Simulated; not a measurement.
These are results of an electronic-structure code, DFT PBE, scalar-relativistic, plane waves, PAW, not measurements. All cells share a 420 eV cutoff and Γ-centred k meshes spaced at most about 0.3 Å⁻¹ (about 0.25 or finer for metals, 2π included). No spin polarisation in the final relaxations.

Temperature and zero-point effects are left out. All come from trial cells, and lower structures may exist.

Question: Which of these relaxed structures of BeTe is the lowest in energy?
A. Space group P6_3/mmc (No. 194), hexagonal, a = 3.730 Å, c = 13.124 Å. Around Be on a site of symmetry -3m lie 6 Te at 2.67 Å; Be on a site of symmetry -6m2 has 6 Te at 2.75 Å; Te is surrounded by 6 Be at 2.67–2.75 Å.
B. Space group Pm-3m (No. 221), cubic, a = 3.358 Å. Be has 8 Te at 2.91 Å and 6 Be at 3.36 Å; Te is surrounded by 8 Be at 2.91 Å and 6 Te at 3.36 Å.
C. Space group Fm-3m (No. 225), cubic, a = 5.361 Å. Be has 6 Te at 2.68 Å; around Te lie 6 Be at 2.68 Å.

Answer: C. It has the rock salt type, space group Fm-3m (No. 225); the next, A, with space group P6_3/mmc (No. 194), lies 136 meV/atom higher. Counting Te atoms around Be (those within 1.25 times the shortest such distance or 1.15 times the sum of covalent radii, 1.27 where that leaves under three), the lowest and the next both have Be 6. Even the lowest lies +0.15 eV/atom against the elements.

These runs have no spin–orbit coupling, which can matter for Te. Cells relaxed within their symmetry can be saddle points. The part of the Crystallography Open Database at hand lists BeTe in space group No. 216, which no cell shown has. Some structure types and database cells were kept out of the candidates from the start, so a known form may be missing.

Run times: 3 of the runs behind this (PBE cell relaxation; inputs of 2 to 8 atoms) needed 5.4 to 24 s of wall time each, on one thread of AMD EPYC 9R05 (Zen 5). Launch command: `dft run input.yaml --threads 1 --pin off --max-ram 2560MiB --backend cpu --events-out ev --progress --plain --runs-dir out`. The hosts were shared with other jobs. The program was a development build.
